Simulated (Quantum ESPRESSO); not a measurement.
# LiCl (Fm-3m): zone-centre phonons, part 2 of 4

Aim: the zone-centre modes of LiCl (Fm-3m).

Quantum ESPRESSO 7.5; DFT LDA, scalar-relativistic, plane waves, PseudoDojo norm-conserving pseudopotentials.

So far. Step 2 (A probe with smearing): A gap of 6.0 eV opens on this mesh, so the crystal is taken as an insulator; the start stands at -3.3 GPa. Step 4 (Ground state): The cell stands at -0.0030 GPa, close enough for phonons.

The database entry behind the starting cell differs from later determinations by our own check (0.1 to 0.3 % short, probably kX units), so it need not match the best structure at ambient conditions.

**5. Zone-centre response**

At q = 0 one unit cell holds all displacements; symmetry groups them into irreducible representations that are solved one by one. The response to a field gives ε∞ and the Born charges, which polar modes need.

Contents of ph.in:

```
phonons
 &inputph
    prefix='x',
    outdir='./tmp',
    fildyn='g.dyn',
    tr2_ph=1.0d-18,
    epsil=.true.,
 /
0.000000000000 0.000000000000 0.000000000000
```

Command:

```console
OMP_NUM_THREADS=1 mpirun -n 4 ph.x -nk 4 -in ph.in > ph.out
```

What it wrote:

```text
[banners, grids, parts of the stress and lines that vanish by symmetry left out]
[banner, memory and clock lines left out]
Program PHONON v.7.5

     ./tmp/x.save/

     IMPORTANT: XC functional enforced from input :
     Exchange-correlation= PW
                           (   1   4   0   0   0   0   0)
     Any further DFT definition will be discarded
     Please, verify this is what you really want

     G-vector sticks info

     Reading collected, re-writing distributed wavefunctions in ./tmp/

     Number and degeneracy of irreps per q-point
       N         xq(1)         xq(2)         xq(3)   N irreps
       1   0.000000000   0.000000000   0.000000000       2
        3   3

     Calculation of q =    0.0000000   0.0000000   0.0000000

     phonons

     bravais-lattice index     =            0
     lattice parameter (alat)  =       6.6336  a.u.
     unit-cell volume          =     206.4142 (a.u.)^3
     number of atoms/cell      =            2
     number of atomic types    =            2
     kinetic-energy cut-off    =      81.0000  Ry
     charge density cut-off    =     324.0000  Ry
     convergence threshold     =      1.0E-18
     beta                      =       0.7000
     number of iterations used =            4
     Exchange-correlation= PW
                           (   1   4   0   0   0   0   0)

     celldm(1)=    6.63363  celldm(2)=    0.00000  celldm(3)=    0.00000
     celldm(4)=    0.00000  celldm(5)=    0.00000  celldm(6)=    0.00000

     crystal axes: (cart. coord. in units of alat)
               a(1) = ( -0.7071  0.0000  0.7071 )
               a(2) = (  0.0000  0.7071  0.7071 )
               a(3) = ( -0.7071  0.7071  0.0000 )

     reciprocal axes: (cart. coord. in units 2 pi/alat)
               b(1) = ( -0.7071 -0.7071  0.7071 )
               b(2) = (  0.7071  0.7071  0.7071 )
               b(3) = ( -0.7071  0.7071 -0.7071 )

     Atoms inside the unit cell:

     Cartesian axes

     site n.  atom      mass           positions (alat units)
        1  Li      6.9400   tau(    1) = (    0.00000    0.00000    0.00000  )
        2  Cl     35.4500   tau(    2) = (   -0.70711    0.70711    0.70711  )

     Computing dynamical matrix for
                    q = (   0.0000000   0.0000000   0.0000000 )

     49 Sym.Ops. (with q -> -q+G )

     G cutoff =  361.1506  (  20179 G-vectors)     FFT grid: ( 40, 40, 40)
     number of k points=    29
                       cart. coord. in units 2pi/alat
        k(    1) = (   0.0000000   0.0000000   0.0000000), wk =   0.0039062
        k(    2) = (  -0.0883883   0.0883883  -0.0883883), wk =   0.0312500
        k(    3) = (  -0.1767767   0.1767767  -0.1767767), wk =   0.0312500
        [... further k-points left out ...]

     PseudoPot. # 1 for Li read from file:
     ./pseudo/Li.upf
     Pseudo is Norm-conserving, Zval =  3.0
     Using radial grid of 1944 points,  4 beta functions with:
                l(1) =   0
                l(2) =   0
                l(3) =   1
                l(4) =   1

     PseudoPot. # 2 for Cl read from file:
     ./pseudo/Cl.upf
     Pseudo is Norm-conserving + core correction, Zval =  7.0
     Using radial grid of 1016 points,  6 beta functions with:
                l(1) =   0
                l(2) =   0
                l(3) =   1
                l(4) =   1
                l(5) =   2
                l(6) =   2

     Mode symmetry, O_h (m-3m)  point group:

     Electric field:
     Dielectric constant
     Born effective charges as d Force / d E

     Atomic displacements:
     There are    2 irreducible representations

     Representation     1      3 modes -  To be done

     Representation     2      3 modes -  To be done

     Alpha used in Ewald sum =   2.8000

     Electric Fields Calculation

      iter #   1   av.it.:   6.0
      thresh= 1.000E-02 alpha_mix =  0.700 |ddv_scf|^2 =  1.417E-07

      iter #   2   av.it.:  11.3
      thresh= 3.765E-05 alpha_mix =  0.700 |ddv_scf|^2 =  1.730E-08

      iter #   3   av.it.:  11.2
      thresh= 1.315E-05 alpha_mix =  0.700 |ddv_scf|^2 =  7.888E-11

      iter #   4   av.it.:  11.3
      thresh= 8.881E-07 alpha_mix =  0.700 |ddv_scf|^2 =  6.341E-13

      iter #   5   av.it.:  11.2
      thresh= 7.963E-08 alpha_mix =  0.700 |ddv_scf|^2 =  4.871E-15

      iter #   6   av.it.:  11.4
      thresh= 6.979E-09 alpha_mix =  0.700 |ddv_scf|^2 =  2.642E-17

      iter #   7   av.it.:  11.9
      thresh= 5.140E-10 alpha_mix =  0.700 |ddv_scf|^2 =  3.630E-20

     End of electric fields calculation

          Dielectric constant in cartesian axis

          (       3.189028110       0.000000000       0.000000000 )
          (       0.000000000       3.189028110      -0.000000000 )
          (       0.000000000       0.000000000       3.189028110 )

          Effective charges (d Force / dE) in cartesian axis without acoustic sum rule applied (asr)

           atom    1  Li    Mean Z*:        1.16591
      Ex  (        1.16591        0.00000        0.00000 )
      Ey  (        0.00000        1.16591       -0.00000 )
      Ez  (        0.00000       -0.00000        1.16591 )
           atom    2  Cl    Mean Z*:       -1.16681
      Ex  (       -1.16681        0.00000        0.00000 )
      Ey  (        0.00000       -1.16681       -0.00000 )
      Ez  (        0.00000       -0.00000       -1.16681 )

          Effective charges Sum: Mean:       -0.00090
             -0.00090        0.00000        0.00000
              0.00000       -0.00090       -0.00000
              0.00000       -0.00000       -0.00090

          Effective charges (d Force / dE) in cartesian axis with asr applied:
           atom    1  Li    Mean Z*:        1.16636
      E*x (        1.16636       -0.00000       -0.00000 )
      E*y (       -0.00000        1.16636        0.00000 )
      E*z (       -0.00000        0.00000        1.16636 )
           atom    2  Cl    Mean Z*:       -1.16636
      E*x (       -1.16636        0.00000        0.00000 )
      E*y (        0.00000       -1.16636       -0.00000 )
      E*z (        0.00000       -0.00000       -1.16636 )

     Representation #   1 modes #   1   2   3

     Self-consistent Calculation

      iter #   1   av.it.:   6.6
      thresh= 1.000E-02 alpha_mix =  0.700 |ddv_scf|^2 =  3.022E-07

      iter #   2   av.it.:  11.9
      thresh= 5.497E-05 alpha_mix =  0.700 |ddv_scf|^2 =  2.966E-08

      iter #   3   av.it.:  11.8
      thresh= 1.722E-05 alpha_mix =  0.700 |ddv_scf|^2 =  4.481E-10

      iter #   4   av.it.:  11.8
      thresh= 2.117E-06 alpha_mix =  0.700 |ddv_scf|^2 =  1.025E-12

      iter #   5   av.it.:  11.8
      thresh= 1.012E-07 alpha_mix =  0.700 |ddv_scf|^2 =  7.366E-15

      iter #   6   av.it.:  11.7
      thresh= 8.582E-09 alpha_mix =  0.700 |ddv_scf|^2 =  7.129E-17

      iter #   7   av.it.:  12.0
      thresh= 8.443E-10 alpha_mix =  0.700 |ddv_scf|^2 =  1.500E-19

     End of self-consistent calculation

     Convergence has been achieved

     Representation #   2 modes #   4   5   6

     Self-consistent Calculation

      iter #   1   av.it.:   5.3
      thresh= 1.000E-02 alpha_mix =  0.700 |ddv_scf|^2 =  9.847E-08

      iter #   2   av.it.:  11.4
      thresh= 3.138E-05 alpha_mix =  0.700 |ddv_scf|^2 =  3.254E-09

      iter #   3   av.it.:  12.0
      thresh= 5.704E-06 alpha_mix =  0.700 |ddv_scf|^2 =  3.369E-10

      iter #   4   av.it.:  11.9
      thresh= 1.835E-06 alpha_mix =  0.700 |ddv_scf|^2 =  1.362E-12

      iter #   5   av.it.:  11.8
      thresh= 1.167E-07 alpha_mix =  0.700 |ddv_scf|^2 =  4.801E-15

      iter #   6   av.it.:  11.5
      thresh= 6.929E-09 alpha_mix =  0.700 |ddv_scf|^2 =  2.446E-17

      iter #   7   av.it.:  11.8
      thresh= 4.946E-10 alpha_mix =  0.700 |ddv_scf|^2 =  6.939E-20

     End of self-consistent calculation

     Convergence has been achieved

     Number of q in the star =    1
     List of q in the star:
          1   0.000000000   0.000000000   0.000000000

          Dielectric constant in cartesian axis

          (       3.189028110       0.000000000       0.000000000 )
          (       0.000000000       3.189028110      -0.000000000 )
          (       0.000000000       0.000000000       3.189028110 )

          Effective charges (d Force / dE) in cartesian axis without acoustic sum rule applied (asr)

           atom    1  Li    Mean Z*:        1.16591
      Ex  (        1.16591        0.00000        0.00000 )
      Ey  (        0.00000        1.16591       -0.00000 )
      Ez  (        0.00000       -0.00000        1.16591 )
           atom    2  Cl    Mean Z*:       -1.16681
      Ex  (       -1.16681        0.00000        0.00000 )
      Ey  (        0.00000       -1.16681       -0.00000 )
      Ez  (        0.00000       -0.00000       -1.16681 )

          Effective charges Sum: Mean:       -0.00090
             -0.00090        0.00000        0.00000
              0.00000       -0.00090       -0.00000
              0.00000       -0.00000       -0.00090

          Effective charges (d Force / dE) in cartesian axis with asr applied:
           atom    1  Li    Mean Z*:        1.16636
      E*x (        1.16636       -0.00000       -0.00000 )
      E*y (       -0.00000        1.16636        0.00000 )
      E*z (       -0.00000        0.00000        1.16636 )
           atom    2  Cl    Mean Z*:       -1.16636
      E*x (       -1.16636        0.00000        0.00000 )
      E*y (        0.00000       -1.16636       -0.00000 )
      E*z (        0.00000       -0.00000       -1.16636 )

     Diagonalizing the dynamical matrix

     q = (    0.000000000   0.000000000   0.000000000 )

 **************************************************************************
     freq (    1) =      -0.034353 [THz] =      -1.145905 [cm-1]
     freq (    2) =      -0.034353 [THz] =      -1.145905 [cm-1]
     freq (    3) =      -0.034353 [THz] =      -1.145905 [cm-1]
     freq (    4) =       6.852937 [THz] =     228.589377 [cm-1]
     freq (    5) =       6.852937 [THz] =     228.589377 [cm-1]
     freq (    6) =       6.852937 [THz] =     228.589377 [cm-1]
 **************************************************************************

     Mode symmetry, O_h (m-3m)  point group:

     freq (   1-   3) =         -1.1  [cm-1]   --> T_1u G_15  G_4- I
     freq (   4-   6) =        228.6  [cm-1]   --> T_1u G_15  G_4- I
```

Wall time 48 s (4 MPI ranks of Arm Neoverse V1, shared host).

Numbers from this step:

| Property | Result |
| --- | --- |
| miss of the charge sum rule | 9.00e-4 e |
| largest acoustic frequency at the zone centre before the sum rule | -1.15 cm⁻¹ |
| highest optical zone-centre mode (no LO-TO term) | 228.6 cm⁻¹ |
| lowest optical zone-centre mode | 228.6 cm⁻¹ |
| mean high-frequency dielectric constant | 3.189 |
| largest Born charge in size (third of the trace) | 1.167 e |

Born charge (rows field, columns displacement), before the sum rule (e), principal values of the symmetric part by kind of site:

```tsv
atom	atoms with these values	low	middle	high	mean
Li1	1	1.17	1.17	1.17	1.17
Cl2	1	-1.17	-1.17	-1.17	-1.17
```

In full for Cl2:

```
-1.17  0.00  0.00
 0.00 -1.17  0.00
 0.00  0.00 -1.17
```

High-frequency dielectric tensor:

```
3.19 0.00 0.00
0.00 3.19 0.00
0.00 0.00 3.19
```

The acoustic modes at Γ come out as far as 1.1 cm⁻¹ from zero, where they should vanish, a small numerical error; the Born charges miss their sum rule by 9.0e-4 e, which is good.

**6. Modes with the sum rule**

A rigid shift of the crystal must cost nothing, but grids and finite bases break this; the acoustic sum rule is imposed before the matrix is diagonalised again. With Born charges the intensities follow, and the static dielectric tensor.

Contents of dynmat.in:

```
 &input
    fildyn='g.dyn',
    asr='simple',
    fileig='dynmat.eig',
    lperm=.true.,
 /
```

Command:

```console
dynmat.x -in dynmat.in > dynmat.out
```

What it wrote:

```text
[banner, memory and clock lines left out]
Program DYNMAT v.7.5

     Reading Dynamical Matrix from file g.dyn
     ...Force constants read
     ...epsilon and Z* read
     A direction for q was not specified:TO-LO splitting will be absent

     Polarizability (A^3 units)
     multiply by 0.578143 for Clausius-Mossotti correction
         5.328249    0.000000    0.000000
         0.000000    5.328249    0.000000
         0.000000   -0.000000    5.328249

     IR activities are in (D/A)^2/amu units

# mode   [cm-1]    [THz]      IR
    1     -0.00   -0.0000    0.0000
    2     -0.00   -0.0000    0.0000
    3     -0.00   -0.0000    0.0000
    4    228.60    6.8531    5.4078
    5    228.60    6.8531    5.4078
    6    228.60    6.8531    5.4078

Electronic dielectric permittivity tensor (relative, adimensional)
         3.189028    0.000000    0.000000
         0.000000    3.189028    0.000000
         0.000000   -0.000000    3.189028

 ... with zone-center polar mode contributions
        10.405021    0.000000    0.000000
         0.000000   10.405021    0.000000
         0.000000    0.000000   10.405021
```

Wall time 0.47 s (1 thread).

Read from the output:

```
mean static dielectric constant : 10.40
```

Unit eigenvectors of the mass-weighted matrix after the sum rule; no LO-TO term. Modes at Γ, with each element's share of the kinetic energy:

```tsv
mode	frequency (cm⁻¹)	symmetry	Li %	Cl %
1	0.0	acoustic	16	84
2	0.0	acoustic	16	84
3	0.0	acoustic	16	84
4	228.6	T1u	84	16
5	228.6	T1u	84	16
6	228.6	T1u	84	16
```

Displacements in mode 5 (228.6 cm⁻¹), the largest set to 1:
```
Li1  0.00  0.00  1.00
Cl2  0.00  0.00 -0.20
```

Degenerate modes summed, no LO-TO term. Infrared lines, with heights relative to the strongest:

```tsv
position (cm⁻¹)	lines merged	label	IR intensity, relative
229	3	T1u	100
```

Static dielectric tensor (ions relaxed, fixed cell):

```
10.40  0.00  0.00
 0.00 10.40  0.00
 0.00  0.00 10.40
```

The rule moves no optical mode by more than 0.1 cm⁻¹.

**7. Modes along a direction of q (1 0 0)**

A longitudinal polar mode sets up a macroscopic field that stiffens it; the term hangs on the direction from which q goes to zero.

Contents of dynmat.in:

```
 &input
    fildyn='g.dyn',
    asr='simple',
    fileig='dynmat.eig',
    q(1)=1.0,
    q(2)=0.0,
    q(3)=0.0,
 /
```

Command:

```console
dynmat.x -in dynmat.in > dynmat.out
```

What it wrote:

```text
[banner, memory and clock lines left out]
Program DYNMAT v.7.5

     Reading Dynamical Matrix from file g.dyn
     ...Force constants read
     ...epsilon and Z* read

     Polarizability (A^3 units)
     multiply by 0.578143 for Clausius-Mossotti correction
         5.328249    0.000000    0.000000
         0.000000    5.328249    0.000000
         0.000000   -0.000000    5.328249

     IR activities are in (D/A)^2/amu units

# mode   [cm-1]    [THz]      IR
    1     -0.00   -0.0000    0.0000
    2     -0.00   -0.0000    0.0000
    3      0.00    0.0000    0.0000
    4    228.60    6.8531    5.4078
    5    228.60    6.8531    5.4078
    6    412.91   12.3789    5.4078
```

Elapsed: 0.46 s, on 1 thread.

Read from the output:

* highest mode moved by the LO-TO term: 412.9 cm⁻¹

Zone-centre frequencies as printed; negative means imaginary. Modes:

```tsv
mode	frequency (cm⁻¹)
1	0
2	0
3	0
4	228.6
5	228.6
6	412.9
```

The field moves one mode, from 229 to 413 cm⁻¹; the others stay.

**8. Ground state, volume × 0.94**

Bonds stiffen under compression, so frequencies follow the volume; the atoms are not relaxed anew.

Contents of scf.in:

```
 &control
    calculation='scf',
    prefix='x',
    outdir='./tmp',
    pseudo_dir='./pseudo',
    tprnfor=.true.,
    tstress=.true.,
 /
 &system
    ibrav=0,
    nat=2,
    ntyp=2,
    ecutwfc=81.0,
    occupations='fixed',
    nbnd=7,
 /
 &electrons
    conv_thr=1.0d-12,
    mixing_beta=0.7,
    electron_maxstep=100,
 /
ATOMIC_SPECIES
 Li      6.9400  Li.upf
 Cl     35.4500  Cl.upf
CELL_PARAMETERS angstrom
    -2.431533658    0.000000000    2.431533658
     0.000000000    2.431533658    2.431533658
    -2.431533658    2.431533658    0.000000000
ATOMIC_POSITIONS crystal
 Li     0.000000000   0.000000000   0.000000000
 Cl     0.500000000   0.500000000   0.500000000
K_POINTS automatic
 8 8 8 0 0 0
```

Command:

```console
OMP_NUM_THREADS=1 mpirun -n 4 pw.x -nk 4 -in scf.in > scf.out
```

What it wrote:

```text
[banners, grids, parts of the stress and lines that vanish by symmetry left out]
[banner, memory and clock lines left out]
Program PWSCF v.7.5

[...]
kinetic-energy cutoff     =      81.0000  Ry
     charge density cutoff     =     324.0000  Ry
     scf convergence threshold =      1.0E-12
[...]
Exchange-correlation= SLA  PW   NOGX NOGC
                           (   1   4   0   0   0   0   0)
[...]
48 Sym. Ops., with inversion, found
[...]
number of k points=    29
[...]
End of self-consistent calculation
[...]
highest occupied, lowest unoccupied level (ev):     2.9779    9.5267
!    total energy              =     -47.30811528 Ry
[...]
convergence has been achieved in   8 iterations
[...]
atom    1 type  1   force =    -0.00000000    0.00000000    0.00000000
     atom    2 type  2   force =     0.00000000    0.00000000   -0.00000000
     Total force =     0.000000     Total SCF correction =     0.000000
[...]
total   stress  (Ry/bohr**3)                   (kbar)     P=       28.91
[...]
XML data file, charge density, pseudopotentials, collected wavefunctions
```

Elapsed: 3.5 s, on 4 MPI ranks.

Read from the output:

| Property | Result |
| --- | --- |
| volume per atom | 14.38 Å³ |
| pressure | 2.891 GPa |
| gap on the k-mesh | 6.549 eV |

[end of part 2 of 4]

[Host names and launcher messages were left out of these logs when they were recorded.]

[Logs are printed without paths, hosts, clocks, repeated set-up lines and the standing remarks that a program may print on its own settings, such as how far it seeks lower states.]

[Hosts, paths, dates, database ids (printed as entryN), source tags and the programs' standing remarks are cut or masked in the printed files.]
